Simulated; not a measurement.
Pressure against volume in Be₂Re₂Ge₃P₂

The structure comes from a generated guess, relaxed at this level; another structure or a mixture of phases may lie lower.

Theory: DFT PBE, scalar-relativistic, plane waves, PAW. Plane waves to 420 eV, a 12×12×4 mesh through Γ for the 9-atom cell and 0.10 eV Gaussian smearing; no spin polarisation.

```cif
data_structure
_symmetry_space_group_name_H-M 'P-3m1'
_symmetry_Int_Tables_number 164
_cell_length_a 3.3094
_cell_length_b 3.3094
_cell_length_c 13.5057
_cell_angle_alpha 90.000
_cell_angle_beta 90.000
_cell_angle_gamma 120.000
_cell_volume 128.10
loop_
_atom_site_label
_atom_site_type_symbol
_atom_site_symmetry_multiplicity
_atom_site_Wyckoff_symbol
_atom_site_fract_x
_atom_site_fract_y
_atom_site_fract_z
_atom_site_occupancy
Be1 Be 2 d 0.33333 0.66667 0.99923 1
Re1 Re 2 c 0.00000 0.00000 0.11111 1
Ge1 Ge 2 d 0.33333 0.66667 0.24513 1
Ge2 Ge 1 b 0.00000 0.00000 0.50000 1
P1 P 2 d 0.33333 0.66667 0.61924 1
```

The cell was set to several volumes, with shape and atoms relaxed at each where symmetry leaves them free. Pressure is positive in compression, and energies count from the lowest row. No row has a gap on its mesh.

```tsv
row	V (Å³/atom)	P (GPa)	ΔE (meV/atom)
1	12.526	22.56	105.9
2	12.953	15.36	55.7
3	13.380	?	?
4	13.807	4.23	5.4
5	14.234	-0.01	0.0
6	14.661	-3.49	4.9
7	15.088	-6.22	18.0
8	15.657	-8.73	45.0
```

Question: Find B = −V·ΔP/ΔV from rows 4 and 6 and from rows 1 and 2, and from the two its slope B′ and its value B0 at zero pressure.

Answer: Rows 4 and 6 give −(13.807 + 14.661)/2 × (-3.49 − (4.23))/(14.661 − 13.807) = 128.7 GPa at a mean pressure of 0.37 GPa. Rows 1 and 2 give −(12.526 + 12.953)/2 × (15.36 − (22.56))/(12.953 − 12.526) = 214.8 GPa at a mean pressure of 18.96 GPa. So B′ = (214.8 − 128.7)/(18.96 − (0.37)) = 4.63 and B0 = 128.7 − 4.63 × (0.37) = 127.0 GPa. A third-order Birch–Murnaghan fit to all the energies gives B0 = 124.8 GPa and B′ = 5.6.

Question: Estimate the pressure and energy of row 3.

Answer: From row 5, V0 = 14.234 × (1 + (-0.01)/127.0) = 14.233 Å³/atom. Murnaghan's form P = (B0/B′)·[(V0/V)^B′ − 1] gives (127.0/4.63) × [(14.233/13.380)^4.63 − 1] = 9.09 GPa; the computed pressure is 9.31 GPa, so the estimate is off by -0.22 GPa. The work of compression from row 4, with the mean of the two pressures, gives ΔE = 5.4 + (9.09 + 4.23)/2 × (13.807 − 13.380)/160.2 × 1000 = 23.2 meV/atom (1 eV/Å³ = 160.2 GPa); the computed value is 23.1 meV/atom.

Spin–orbit coupling, which can matter for Re, is left out. All volumes keep the k mesh of the relaxed cell. A later test with randomly moved atoms came back to the same energy, though modes that don't fit the test's cell weren't probed.

Wall-clock times with 9 atoms in the input, where recorded: PBE cell relaxation (2 runs), 70 s to 2.5 min each; PBE fixed-volume relaxation (7 runs), 1.9 to 2.8 min each. They ran on one thread of Arm Neoverse V2. Launch command: `dft run input.yaml --threads 1 --pin off --max-ram 2560MiB --backend cpu --events-out ev --progress --plain --runs-dir out`. The times give a sense of scale, and aren't a controlled comparison. The hosts were shared with other jobs. The program was a development build.
